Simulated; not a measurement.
## La₂SbAs₃: competing structures

These are results of DFT PBE, scalar-relativistic, plane waves, PAW, not measurements. All cells share a 420 eV cutoff and Γ-centred k meshes spaced at most about 0.3 Å⁻¹ (about 0.25 or finer for metals, 2π included). No spin polarisation.

Formation energies are uncorrected and refer to the elements' standard structures at the same level.

Temperature and zero-point effects are left out. Only the structures computed here compete, so a lower one can exist. Spin–orbit coupling, which can matter for Sb, is left out. The reference form of As is held partly by dispersion forces, which this level lacks.

Invented guesses were relaxed alike, and ends that match in structure were merged. ΔE counts from the first row. Coordination counts As atoms around La and Sb (those within 1.25 times the shortest such distance or 1.15 times the sum of covalent radii, 1.27 where that leaves under three; a plus sign parts nearer from farther groups; the shortest distance is added where it exceeds 1.18 times the sum of covalent radii). The ends were matched against large subsets of the Crystallography Open Database and the Materials Project, so a missing match doesn't prove that a structure is unreported.

```csv
#,reached from,type and space group,atoms,Å³/atom,coordination,ΔE (meV/atom),gap on mesh (eV),in databases
1,Ce2CuSi3 type (P-6m2),P-6m2 (No. 187),6,26.3,"La 9, Sb 3",0,0.00,no match
2,Li3LaP2 type (P-3m1),P-3m1 (No. 164),6,27.6,"La 4+3, Sb 8 from 4.3 Å",14,0.00,no match
3,Li3Tl2Cd type (P4/mmm),P4/mmm (No. 123),6,25.4,"La 8, Sb 8 from 3.3 Å",27,0.00,no match
4,CeB2Ir3 type (P6/mmm),P6/mmm (No. 191),6,26.7,"La 6, Sb 12 from 4.0 Å",109,0.00,no match
5,Hf2Al3Ag type (R-3m),R-3m (No. 166),6,25.0,"La 6+3, Sb 6 from 3.0 Å",267,0.00,no match
6,random cell,P6/mmm (No. 191),6,46.9,"La 6 from 4.3 Å, Sb 2",1219,0.00,no match
```

The lowest: Space group P-6m2 (No. 187), hexagonal, a = 4.709 Å, c = 8.207 Å. La has 9 As at 3.34–3.48 Å, 3 Sb at 3.48 Å and 1 La at 3.87 Å; around Sb lie 3 As at 2.72 Å and 6 La at 3.48 Å; As on its first site has 3 As at 2.72 Å and 6 La at 3.34 Å; As on its second site is surrounded by 3 Sb at 2.72 Å and 6 La at 3.48 Å; around As on its third site lie 3 As at 2.72 Å and 6 La at 3.34 Å. Its energy over the elements is −0.78 eV/atom. It lies below the elements, which doesn't yet make it stable against other compounds or structures. An observed structure of this formula, if there is one, may be missing.

```
La Sb As
1.0
     4.70899    0.00000    0.00000
    -2.35450    4.07811    0.00000
     0.00000    0.00000    8.20656
La Sb As
2 1 3
Direct
  0.33333 0.66667 0.76437
  0.33333 0.66667 0.23563
  0.66667 0.33333 0.50000
  0.66667 0.33333 0.00000
  0.00000 0.00000 0.50000
  0.00000 0.00000 0.00000
```

The second: Space group P-3m1 (No. 164), trigonal, a = 4.742 Å, c = 8.508 Å. La has 4 As at 3.06–3.24 Å, 3 Sb at 3.31 Å and 3 As at 3.64 Å; around Sb lie 6 La at 3.31 Å; around As on a site of symmetry -3m lie 6 As at 2.82 Å and 6 La at 3.64 Å; As on a site of symmetry 3m has 3 As at 2.82 Å, 3 As at 3.04 Å and 4 La at 3.06–3.24 Å. The shortest distance is 2.72 Å (Sb–As and As–As) in the first and 2.82 Å (As–As) in the second. Cells relaxed within their symmetry can be saddle points.

```cif
data_structure
_symmetry_space_group_name_H-M 'P 1'
_symmetry_Int_Tables_number 1
_cell_length_a 4.7421
_cell_length_b 4.7421
_cell_length_c 8.5076
_cell_angle_alpha 90.000
_cell_angle_beta 90.000
_cell_angle_gamma 120.000
_cell_volume 165.69
loop_
_atom_site_label
_atom_site_type_symbol
_atom_site_fract_x
_atom_site_fract_y
_atom_site_fract_z
_atom_site_occupancy
La1 La 0.33333 0.66667 0.21861 1
La2 La 0.66667 0.33333 0.78139 1
Sb1 Sb 0.00000 0.00000 0.00000 1
As1 As 0.00000 0.00000 0.50000 1
As2 As 0.66667 0.33333 0.42204 1
As3 As 0.33333 0.66667 0.57796 1
```

Some structure types and database cells were kept out of the candidates from the start, so a known form may be missing.
